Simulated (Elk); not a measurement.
Band table of a virtual crystal with nuclear charges 27.33

```
cell (Å)
  0.0000 1.7577 1.7577
  1.7577 0.0000 1.7577
  1.7577 1.7577 0.0000
atom  nuclear charge  fractional position
  1  27.33  0.0000 0.0000 0.0000
```

This is a prototype cell at a chosen volume, and whether it is the ground state is a separate question.

All numbers are LDA results (scalar-relativistic) from Elk 11.2.3 (with local patches), with a Γ-centred 19×19×19 k mesh, Fermi–Dirac smearing of 0.082 eV, R·Kmax = 7.5, lmax = 8, sphere radii Z=27.33 2.17 bohr, no spin polarisation. Methods: all-electron APW+lo with Dirac cores.

This run: fcc structure.

Fractional nuclear charges stand for the mean of neighbouring elements (virtual-crystal approximation).

Spin polarisation is left out, though a magnetic state may lie lower. Elk's basis wasn't converged run by run.

Path points, in fractions of the reciprocal vectors: Γ (0.000, 0.000, 0.000), X (0.500, 0.000, 0.500), U (0.625, 0.250, 0.625), K (0.375, 0.375, 0.750), L (0.500, 0.500, 0.500), W (0.500, 0.250, 0.750). The distance column jumps between branches of the path. Levels in eV from the Fermi level; bands 4 to 9, counted from the lowest band of the run. The gap is zero.

```
# k(1/Å) point b4 b5 b6 b7 b8 b9
0.000 Γ -8.90 -1.88 -1.88 -1.88 -0.62 -0.62
0.255 - -8.63 -1.99 -1.80 -1.80 -0.72 -0.58
0.511 - -7.85 -2.29 -1.55 -1.55 -0.99 -0.47
0.766 - -6.66 -2.70 -1.28 -1.15 -1.15 -0.31
1.021 - -5.37 -3.15 -1.27 -0.67 -0.67 -0.13
1.277 - -4.60 -3.54 -0.32 -0.17 -0.17 0.03
1.532 - -4.46 -3.78 0.16 0.24 0.24 1.48
1.787 X -4.48 -3.88 0.20 0.39 0.39 2.59
1.998 - -4.38 -3.82 -0.10 0.10 0.35 3.25
2.209 - -4.09 -3.63 -0.89 -0.13 0.26 4.58
2.419 U -3.70 -3.39 -1.59 -0.45 0.08 6.19
3.514 K -3.70 -3.39 -1.59 -0.45 0.08 6.19
3.751 - -3.32 -3.11 -2.18 -0.79 -0.16 5.00
3.988 - -3.52 -2.64 -2.53 -1.03 -0.46 2.79
4.225 - -4.37 -2.65 -2.19 -1.15 -0.80 1.28
4.462 - -5.64 -2.59 -1.84 -1.13 -1.12 0.33
4.699 - -6.94 -2.39 -1.64 -1.43 -0.98 -0.26
4.936 - -7.99 -2.14 -1.67 -1.67 -0.82 -0.54
5.173 - -8.67 -1.96 -1.83 -1.81 -0.68 -0.61
5.410 Γ -8.90 -1.88 -1.88 -1.88 -0.62 -0.62
5.668 - -8.63 -1.96 -1.81 -1.81 -0.65 -0.65
5.926 - -7.84 -2.15 -1.68 -1.68 -0.67 -0.67
6.184 - -6.65 -2.29 -1.64 -1.64 -0.52 -0.52
6.442 - -5.43 -2.02 -1.74 -1.74 -0.21 -0.21
6.700 - -4.76 -1.86 -1.86 -0.99 0.08 0.08
6.958 L -4.62 -1.90 -1.90 -0.17 0.19 0.19
7.168 - -4.49 -2.00 -1.82 -0.93 0.18 1.15
7.379 - -4.14 -2.33 -1.60 -1.57 0.14 2.44
7.589 - -3.66 -2.77 -2.05 -1.21 0.10 3.87
7.800 - -3.17 -3.17 -2.37 -0.86 0.13 5.45
8.011 - -3.42 -2.79 -2.57 -0.72 0.28 7.09
8.221 W -3.51 -2.65 -2.65 -0.72 0.38 8.19
8.445 - -3.69 -3.19 -1.94 -0.54 0.39 6.38
8.668 - -4.06 -3.58 -1.09 -0.19 0.39 4.72
8.892 - -4.36 -3.80 -0.17 0.09 0.39 3.31
9.115 X -4.48 -3.88 0.20 0.39 0.39 2.59
```

Cost: the Elk run behind this needed 32 s (wall time) on one thread of Arm Neoverse N1. The command was `OMP_NUM_THREADS=1 elk`. The host was shared with other jobs.
